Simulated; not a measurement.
## Levels of theory for Ga2SbN (ordering on zincblende)

All numbers come from a plane-wave code. The cell comes from a prototype generator: it can be a known phase or a hypothetical one. No magnetic order is allowed.

Structure: an ordered 8-atom cell of Ga2SbN on the zincblende lattice (Cm), at its r2SCAN minimum. It is monoclinic, Cm (No. 8); a = 12.231 Å, b = 3.681 Å, c = 6.709 Å, β = 99.9° in the conventional setting, 18.59 Å³ an atom. N has 4 Ga at 1.99–2.09 Å; Sb has 4 Ga at 2.57–2.70 Å; N has 4 Ga at 1.95–2.12 Å; Sb has 4 Ga at 2.59–2.65 Å; Ga has 2 N at 2.09 Å and 2 Sb at 2.60–2.70 Å; Ga has 2 N at 2.01–2.02 Å and 2 Sb at 2.61 Å; Ga has 3 N at 1.99–2.12 Å and 1 Sb at 2.65 Å; Ga has 1 N at 1.95 Å and 3 Sb at 2.57–2.59 Å.

Gaps on the r2SCAN cell, each the least over its mesh and the special points:
```json
{"level": "PBE", "k mesh": "8×8×4", "gap (eV)": "none (overlap 0.75)", "kind": "–", "edges": "–", "least direct gap (eV)": "–", "rough cost": "2.3 core-minutes"}
{"level": "PBE+SOC", "k mesh": "8×8×4", "gap (eV)": "none (overlap 0.64)", "kind": "–", "edges": "–", "least direct gap (eV)": "–", "rough cost": "14 core-minutes"}
{"level": "r2SCAN", "k mesh": "8×8×4", "gap (eV)": "none (overlap 0.76)", "kind": "–", "edges": "–", "least direct gap (eV)": "–", "rough cost": "4 core-minutes"}
```
All runs use a smearing of 0.02 eV.
Wave cutoffs: 420 eV, 500 eV (r2SCAN).
Points off the special ones are mesh points or PBE's searched band edges, reused at the other levels.
Costs come from shared machines and give only the order; PBE's includes the band path. The runs had 4 threads of Arm Neoverse V1, with other jobs on the host.

With r2SCAN the bands overlap by 0.76 eV (counted from 1, band 46 peaks at M₂–D (0.10 of the way from M₂) and band 47 bottoms out at Y₂): no gap. With PBE+SOC the bands overlap by 0.64 eV (counted from 1, band 92 peaks at M₂–D (0.10 of the way from M₂) and band 93 bottoms out at Y₂): no gap.

No level opens a gap, but no hybrid is among them, and semilocal functionals can close a real gap.

Only the levels marked +SOC include spin-orbit coupling.

Where bands overlap the cell is a metal at that level, and these k meshes limit energies, forces and stress.
